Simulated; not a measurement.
All numbers below come from an electronic-structure code, DFT PBE, scalar-relativistic, plane waves, PAW. All cells share a 420 eV cutoff and Γ-centred k meshes spaced at most about 0.3 Å⁻¹ (about 0.25 or finer for metals, 2π included). No spin polarisation.

These are static total energies at zero pressure.

Two forms of Cs₂Ge₃ were relaxed alike.

A.

Space group Immm (No. 71). a = 4.710 Å, b = 7.221 Å, c = 11.513 Å, α = 90.00°, β = 90.00°, γ = 90.00°
| atom | site | symmetry | x | y | z |
| --- | --- | --- | --- | --- | --- |
| Cs | 4j | mm2 | 0.0000 | 0.5000 | 0.1750 |
| Ge | 2a | mmm | 0.0000 | 0.0000 | 0.0000 |
| Ge | 4h | m2m | 0.5000 | 0.8263 | 0.0000 |

B.

Space group P-6m2 (No. 187). a = 5.790 Å, b = 5.790 Å, c = 7.821 Å, α = 90.00°, β = 90.00°, γ = 120.00°
```csv
atom,site,symmetry,x,y,z
Cs,1a,-6m2,0.0000,0.0000,0.0000
Cs,1d,-6m2,0.3333,0.6667,0.5000
Ge,2i,3m.,0.6667,0.3333,0.3478
Ge,1b,-6m2,0.0000,0.0000,0.5000
```

Problem. Which form is favoured at zero pressure, and by what margin per atom?

Solution. A is lower, by 0.30 eV/atom. A has space group Immm (No. 71), 39.2 Å³/atom and no gap on its mesh; B has space group P-6m2 (No. 187), 45.4 Å³/atom and no gap. Counting Ge atoms around Cs (those within 1.25 times the shortest such distance or 1.15 times the sum of covalent radii; a plus sign parts nearer from farther groups; a slash parts the counts of unlike sites), A has Cs 10 and B has Cs 2+6/9. A and B both hold Ge–Ge pairs. The denser one is the lower, and pressure would at first widen the difference. In A, Cs has 8 Ge at 3.89–4.13 Å, 1 Cs at 4.03 Å and 2 Ge at 4.42 Å; around Ge on a site of symmetry mmm lie 4 Ge at 2.67 Å, 4 Cs at 4.13 Å and 4 Cs at 4.42 Å; around Ge on a site of symmetry m2m lie 1 Ge at 2.51 Å, 2 Ge at 2.67 Å and 6 Cs at 3.89–3.95 Å. In B, Cs on its first site has 2 Ge at 3.91 Å and 6 Ge at 4.31 Å; Cs on its second site is surrounded by 3 Ge at 3.34 Å and 6 Ge at 3.55 Å; Ge on a site of symmetry 3m is surrounded by 1 Ge at 2.38 Å, 3 Cs at 3.55 Å, 3 Ge at 3.55 Å and 3 Cs at 4.31 Å; 1 more site not described. Both come from invented guesses.

Cells relaxed within their symmetry can be saddle points.
